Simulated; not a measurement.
CdClBr (Janus 2H monolayer), relaxed with r2SCAN. The sheet's in-plane cell has a = 3.784 Å, b = 3.784 Å (γ = 120.0°), and its outermost atoms lie 3.34 Å apart along the normal. Around Cd lie 3 Cl at 2.69 Å and 3 Br at 2.81 Å; around Cl lie 3 Cd at 2.69 Å; around Br lie 3 Cd at 2.81 Å.

```cif
data_structure
_symmetry_space_group_name_H-M 'P 1'
_symmetry_Int_Tables_number 1
_cell_length_a 3.7840
_cell_length_b 3.7840
_cell_length_c 30.2395
_cell_angle_alpha 90.000
_cell_angle_beta 90.000
_cell_angle_gamma 120.000
_cell_volume 374.97
loop_
_atom_site_label
_atom_site_type_symbol
_atom_site_fract_x
_atom_site_fract_y
_atom_site_fract_z
_atom_site_occupancy
Cd1 Cd 0.33333 0.66667 0.29965 1
Cl1 Cl 0.66667 0.33333 0.35183 1
Br1 Br 0.66667 0.33333 0.24139 1
```
Periodic in the plane only; c spans the vacuum.

4 runs of a PAW code on this cell differ in the functional (and in the settings that go with it). Levels are in eV from each run's valence top; v1 is the last filled band, c1 the first empty one.

Run A, mean stress +0.2 N/m (compression positive):
```tsv
point	v2	v1	c1	c2
Γ	0.00	0.00	4.38	7.68
M	-0.54	-0.51	5.43	7.11
K	-1.56	-0.45	6.03	7.13
```

Run B, mean stress +3.0 N/m (compression positive):
```tsv
point	v2	v1	c1	c2
Γ	0.00	0.00	10.28	11.35
M	-0.79	-0.69	11.68	12.87
K	-2.08	-0.68	12.52	12.93
```

Run C, mean stress +0.2 N/m (compression positive):
```tsv
point	v2	v1	c1	c2
Γ	0.00	0.00	3.68	6.99
M	-0.52	-0.50	4.69	6.39
K	-1.54	-0.44	5.29	6.41
```

Run D, mean stress +0.9 N/m (compression positive):
```tsv
point	v2	v1	c1	c2
Γ	0.00	0.00	2.56	5.86
M	-0.44	-0.43	3.46	5.32
K	-1.36	-0.37	4.00	5.32
```

Problem. Match the runs to PBE, HSE06, PBE0, Hartree-Fock.

Solution. A is PBE0, B is Hartree-Fock, C is HSE06, D is PBE. In order of the gap: PBE 2.56, HSE06 3.68, PBE0 4.38, Hartree-Fock 10.28 eV.

Values at 0 K without nuclear motion; spin polarisation is off, and the phase may be a hypothetical one.

Spin-orbit coupling is left out.

The stress of a hybrid is loosely converged in these runs.

The meshes of the hybrids are coarse, so their gaps aren't converged to the digits shown.

Time and hardware: 6 timed runs behind this (inputs of 3 atoms) took 15 s to 5.2 min of wall time each (median 3.1 min), on 4 threads of Arm Neoverse N1. For example: PBE band structure, 15 s; PBE relaxation, 62 s; r2SCAN relaxation, 93 s; HSE06 single point, 4.7 min; PBE0 single point, 5.2 min. Launch command: `dft run input.yaml --threads 4 --pin off --max-ram 5529MiB --backend cpu --events-out ev --progress --plain --runs-dir out`. The times give a sense of scale, and aren't a controlled comparison. The hosts were shared, so the times are rough. The program was a development build.
